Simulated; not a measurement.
**Settings compared: ZnGa$_{2}$Se$_{4}$**

The input file (plane waves):

```yaml
crystal:
  lattice:
    - [0.0, 5.467911, 0.0]
    - [5.467911, 0.0, 0.0]
    - [2.733955, 2.733955, -5.466953]
  atoms:
    - { symbol: Se, position: [0.35, 0.39, 0.74] }
    - { symbol: Se, position: [0.61, 0.09, 0.26] }
    - { symbol: Se, position: [0.91, 0.87, 0.74] }
    - { symbol: Se, position: [0.13, 0.65, 0.26] }
    - { symbol: Ga, position: [0.75, 0.25, 0.5] }
    - { symbol: Zn, position: [0.0, 0.0, 0.0] }
    - { symbol: Ga, position: [0.5, 0.5, 0.0] }
  symmetry: { tolerance: 0.0003 }
kpoints:
  mp_grid: { grid: [4, 4, 4], shift: [0, 0, 0] }
magnetization:
  spin_polarized: false
scf:
  occupations: { method: gaussian, width: 0.1061 }
hamiltonian:
  pseudopotentials: { kind: paw }
  xc: pbe
basis:
  ecutwfc: 420
output:
  forces: true
  stress: true
  eigenvalues: true
  write_density: true
  write_potential: true
  elf: true
  volumetric_format: npy
```

The command:

```bash
dft run input.yaml --threads 1 --pin off --max-ram 2560MiB --backend cpu --events-out ev --progress --plain --runs-dir out
```

Origin of the cell: a known structure type with other elements, at an estimated volume, so it need not be a known compound.

Output of this run (shortened):

```
Pseudopotentials: kind: paw
Pseudopotential: Se, paw, valence charge 16, recommended cutoff 420 eV (normal), Se.paw
Pseudopotential: Ga, paw, valence charge 13, recommended cutoff 420 eV (normal), Ga.paw
Pseudopotential: Zn, paw, valence charge 12, recommended cutoff 420 eV (normal), Zn.paw
Functional definition: PBE
  exchange = pbe_x(kappa = kappa, mu = beta*pi^2/3)
  correlation = pbe_c(beta = beta)
Crystal: 7 atoms, lattice volume = 163.451 Å³
Basis set: ecut = 420 eV, 3195 PW (Γ), exchange–correlation on 80×80×90 points (8 copies of the dense FFT grid, shifted against one another)
Bands: 62, of which v1, the nominal top of the filled ones, is band 51 counted from 1 (50 counted from 0)
Symmetry: 4 space group operations
Space group: I-4 (ITA 82), of the structure as read, at distance tolerance 1.6e-3 Å
[… 7 lines left out …]
Initial density: superposition of atomic densities (neutral atoms: chi_scale 0, normalization atom), corrected by the library's trained network
Functional: x = pbe(κ = 0.804, μ = 0.219515), c = pbe(β = 0.066725)
SCF iter   1: F=—  HF=-32765.543715 eV  Δρ=8.02e-4  dr2=9.02e-4  defer=5
SCF iter   2: F=—  HF=-32765.542229 eV  Δρ=6.39e-4  dr2=3.31e-4  defer=7
SCF iter   3: F=—  HF=-32765.542124 eV  Δρ=3.55e-4  dr2=1.06e-4  defer=7
SCF iter   4: F=—  HF=-32765.542269 eV  Δρ=1.05e-4  dr2=1.18e-5  defer=7
SCF iter   5: F=—  HF=-32765.542275 eV  Δρ=6.27e-5  dr2=5.35e-6  defer=7
SCF iter   6: F=—  HF=-32765.542275 eV  Δρ=3.61e-5  dr2=1.35e-6  defer=7
SCF iter   7: F=—  HF=-32765.542275 eV  Δρ=1.26e-5  dr2=2.52e-7  defer=7
SCF iter   8: F=-32765.542275 eV  HF=-32765.542275 eV  Δρ=2.16e-6  dr2=6.37e-9
SCF 1 converged in 8 iterations: F = -32765.542275 eV  dr2 = 6.37e-9
SCF converged after 8 iterations
Free energy (F): -32765.542275 eV
Harris-Foulkes:  -32765.542275 eV  (|F-HF|=1.08e-8)
Internal energy: -32765.542275 eV  (E = F + TS)
E sigma→0 (E₀):  -32765.542275 eV
Fermi energy:    7.923475 eV
--- Per-component energies (eV) ---
  E_band       = -1670.478274
  E_kinetic    = 838.062855
  E_local      = -15956.088925  (includes V_loc(G=0)·N_el)
  E_nonlocal   = -918.400099
  E_hartree    = 7636.239678
  E_xc         = -692.734115
  E_vxc        = -561.399792  (∫ρ·V_xc dr)
  E_paw        = -13451.795871  (= ΣΔE_a)
  E_vpaw       = -345.130617  (= ΣTr[D̂ρ^β])
  E_aug_tail   = -0.002941  (compensation charges beyond the density's cutoff)
  E_ewald      = -10220.822857
  E_smearing   = -0.000000  (= −TS)
  Σ components = -32765.542275   (vs F -32765.542275, Δ=0.00e0)
--- Forces (eV/Å), atoms counted from 1 ---
  atom   1  Se     0.637557     0.861301     0.658228
  atom   2  Se     0.861301    -0.637557    -0.658228
  atom   3  Se    -0.637557    -0.861301     0.658228
  atom   4  Se    -0.861301     0.637557    -0.658228
  atom   5  Ga     0.000000     0.000000     0.000000
  atom   6  Zn     0.000000    -0.000000     0.000000
  atom   7  Ga     0.000000     0.000000     0.000000
  max |Σ_I F_I| component: 2.69e-16 eV/Å
--- Stress (GPa, compression-positive) ---
        3.443930      -0.000000       0.000000
        0.000000       3.443930       0.000000
        0.000000       0.000000       4.310511
  P = ⅓ Tr σ = 3.7328 GPa (37.328 kbar)
```

The same input was run again with these changes:

1. `hamiltonian.pseudopotentials` { kind: paw } → { kind: paw, source: jth }; `scf.eigensolver.kind` default → davidson
2. `scf.lower_state_search` default → "off"; `crystal.symmetry` { tolerance: 0.0003 } → { detect: false }; `basis.xc_grid` default → 2
3. `hamiltonian.pseudopotentials` { kind: paw } → { kind: nc, accuracy: standard }

```
 run        end  SCF iterations  P (GPa)  max force component (eV/Å)  gap on mesh (eV)  moment (μB)  ΔE(σ→0) (meV/atom)
base  converged               8     3.73                       0.861              1.38            –                   0
   1  converged              10     3.77                       0.857              1.38            –                   –
   2  converged               8     3.73                       0.861              1.38            –                0.00
   3  converged               9    -9.69                       2.490              0.47            –                   –
```

Energies are compared only where functional, datasets, charge and starting cell are the same.

Run 1: the cutoff lies below the datasets' advice.
Run 3: the cutoff lies below the datasets' advice.

The base run ran for 16 s on 1 thread of Intel(R) Xeon(R) Platinum 8259CL CPU @ 2.50GHz (Skylake/Cascade Lake), on a shared host, peak memory 0.57 GiB, from the program's own first density.
